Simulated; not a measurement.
Relaxed sheet of HfSeS (a trial structure of the 1T type), cell area A = 11.699 Å²:

```
Hf S Se
1.0
     3.67547    0.00000    0.00000
    -1.83773    3.18305    0.00000
     0.00000    0.00000   32.00000
Hf S Se
1 1 1
Direct
  0.00000 0.00000 0.50243
  0.33333 0.66667 0.54622
  0.66667 0.33333 0.45135
```

Theory: DFT PBE+D3(BJ), scalar-relativistic, plane waves, PAW. Cutoff 420 eV; k points 9×9×1 on the computed 3-atom cell (Γ-centred); Gaussian smearing, width 0.02 eV; no spin polarisation. The sheet is isolated along c (Coulomb cut-off).

Under biaxial strain, atoms relaxed, stress positive in compression; ΔE is the free energy at this smearing, of which the stress is the derivative:

```
strain (%)  σxx (N/m)  σyy (N/m)  ΔE (meV/cell) thickness (Å)
        -2      2.000      2.000          27.99          3.099
        +2     -1.688     -1.688          25.70          2.970
```

**Question.** Which in-plane elastic constants follow from the stresses?

**Answer.** With εxx = εyy = ε the tension along x is (C11 + C12)ε. The central difference gives C11 + C12 = (2.000 − (-1.688))/0.04 = 92.2 N/m and C22 + C12 = 92.2 N/m. The layer modulus for a change of area, (C11 + C22 + 2C12)/4, is 46.1 N/m.

**Question.** Do the energies agree?

**Answer.** The second difference [ΔE(−ε) + ΔE(+ε)]/(A·ε²) = (27.99 + 25.70) meV/(11.699 Å² × 0.0004) × 16.02 N/m per eV/Å² = 183.8 N/m should equal C11 + C22 + 2C12 = 184.4 N/m; they differ by 0.3 %, so the two routes agree. The stress in compression and in tension differ in size because of the third-order constants.

**Question.** The unstrained thickness between the outer atoms is 3.036 Å. How does it respond?

**Answer.** d ln t/dε = (2.970 − 3.099)/(3.036 × 0.04) = -1.06: the sheet thins as it is stretched, as its bonds turn towards the plane.

Wall times with 3 atoms in the input, where recorded: PBE+D3(BJ) cell relaxation, 92 s; PBE+D3(BJ) relaxation (5 runs), 85 s to 1.8 min each. They ran on one thread (processor not recorded). Launch command: `dft run input.yaml --threads 1 --pin off --max-ram 3072MiB --backend cpu --events-out ev --progress --plain --runs-dir out`. This isn't a like-for-like benchmark. The program was a development build.
